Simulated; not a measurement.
Theory: DFT PBE, scalar-relativistic, plane waves, PAW. All cells share a 420 eV cutoff and Γ-centred k meshes spaced at most about 0.3 Å⁻¹ (about 0.25 or finer for metals, 2π included). No spin polarisation in the final relaxations.

These are static total energies at zero pressure.

Compare these two cells of PdPtSe4, each relaxed at this level.

A.

```yaml
crystal:
  lattice:
    - [2.82195, -3.67466, 0.00000]
    - [2.82195, 3.67466, 0.00000]
    - [-0.17574, 0.00000, 11.64051]
  atoms:
    - { symbol: Pd, position: [0.50000, 0.50000, 0.00000] }
    - { symbol: Pt, position: [0.00000, 0.00000, 0.00000] }
    - { symbol: Se, position: [0.74707, 0.24455, 0.85677] }
    - { symbol: Se, position: [0.24455, 0.74707, 0.85677] }
    - { symbol: Se, position: [0.25293, 0.75545, 0.14323] }
    - { symbol: Se, position: [0.75545, 0.25293, 0.14323] }
```

B.

```yaml
crystal:
  lattice:
    - [3.79321, 0.00000, 0.00000]
    - [-1.89660, 3.28501, 0.00000]
    - [0.00000, 0.00000, 10.30540]
  atoms:
    - { symbol: Pd, position: [0.00000, 0.00000, 0.00000] }
    - { symbol: Pt, position: [0.00000, 0.00000, 0.50000] }
    - { symbol: Se, position: [0.33333, 0.66667, 0.12470] }
    - { symbol: Se, position: [0.33333, 0.66667, 0.62518] }
    - { symbol: Se, position: [0.66667, 0.33333, 0.37482] }
    - { symbol: Se, position: [0.66667, 0.33333, 0.87530] }
```

Problem. Which form is favoured at zero pressure, and by what margin per atom?

Solution. B is lower, by 100 meV/atom. A has space group C2/m (No. 12), 40.2 Å³/atom and no gap on its mesh; B has space group P-3m1 (No. 164), 21.4 Å³/atom and no gap. Counting Se atoms around Pd and Pt (those within 1.25 times the shortest such distance or 1.15 times the sum of covalent radii, 1.27 where that leaves under three), A has Pd 4, Pt 4 and B has Pd 6, Pt 6. In A, around Pd lie 4 Se at 2.49 Å and 2 Pt at 2.82 Å; Pt is surrounded by 4 Se at 2.47 Å and 2 Pd at 2.82 Å; around Se lie 1 Pt at 2.47 Å, 1 Pd at 2.49 Å and 2 Se at 2.82 Å. In B, Pd has 6 Se at 2.54 Å; Pt is surrounded by 6 Se at 2.54 Å; Se on its first site has 3 Pd at 2.54 Å; 1 more site not described. Both come from invented guesses.

No dispersion correction is applied, so the spacing and binding between layers, chains or molecules are poorly described (C2/m, P-3m1), and this can change margins and order among such cells. These runs have no spin–orbit coupling, which can matter for Pt. Cells relaxed within their symmetry can be saddle points.

Of two of the runs behind this (PBE cell relaxation; inputs of 6 atoms), the shorter took 4.2 min of wall time and the longer 5.9 min, on one thread of Intel Xeon Platinum 8259CL (Skylake/Cascade Lake). Launch command: `dft run input.yaml --threads 1 --pin off --max-ram 2560MiB --backend cpu --events-out ev --progress --plain --runs-dir out`. The hosts were shared, and the program was a development build.
